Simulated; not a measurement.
# Structure types of TlI compared at 14 GPa

Structure types of TlI are relaxed in primitive cells with their symmetry kept at 14 GPa, on PAW files; LAPW relaxes the small cells further and takes the PAW cell for the others (marked *). The enthalpy is E + pV at zero temperature, without zero-point motion. Only the types listed were tried, and differences under about 5 meV/atom are mesh noise. Not among the end structures: rocksalt, which may lie lower.

All numbers are r²SCAN results (scalar-relativistic) from the program, with Fermi–Dirac smearing of 0.05 eV, no spin polarisation. Methods: LAPW: all electrons, basis error target 0.5 meV/atom; PAW: frozen-core files, cutoff 500 eV.

k meshes: CsCl 12×12×12, zincblende 12×12×12, anti NiAs 9×9×5, wurtzite 9×9×5.

Spin–orbit coupling is left out, which matters for the heavy atoms. The PAW files were made under PBE.

| start type | ends as | a, b, c (Å) | V (Å³/atom) | H − H(lowest), LAPW (meV/atom) |
| --- | --- | --- | --- | --- |
| CsCl | CsCl, Pm-3m | 3.820, 3.820, 3.820 | 27.88 | 0.0 |
| zincblende | zincblende, F-43m | 6.742, 6.742, 6.742 | 38.31 | 1359.7 |
| anti NiAs* | distorted anti NiAs, P6_3/mmc | 3.780, 3.780, 9.217 | 28.52 | ? |
| wurtzite* | flat h-MgO, P6_3/mmc | 5.149, 5.149, 6.183 | 35.48 | ? |

**Question.** What belongs in the row "anti NiAs*", column "H − H(lowest), LAPW (meV/atom)"?

**Answer.** 208.9.

**Question.** Fill in "H − H(lowest), LAPW (meV/atom)" for the row "wurtzite*".

**Answer.** 944.2.

**Question.** Split the lead of CsCl over distorted anti NiAs into energy and pV.

**Answer.** For distorted anti NiAs less CsCl: ΔE = +152.8 meV/atom, and p·ΔV = 14 GPa × +0.6413 Å³ × 6.242 meV/(GPa·Å³) = +56.0 meV/atom, together 208.8 meV/atom. CsCl wins on both counts.

Run times: 8 timed runs behind this (inputs of 2 to 4 atoms) needed 27 s to 3.8 min of wall time each (median 63 s), on 2 threads of Arm Neoverse V1. Launch command: `dft run input.yaml --threads 2 --pin off --max-ram 5120MiB --backend cpu --events-out ev --progress --plain --runs-dir out`. The hosts were shared, and the program was a development build.
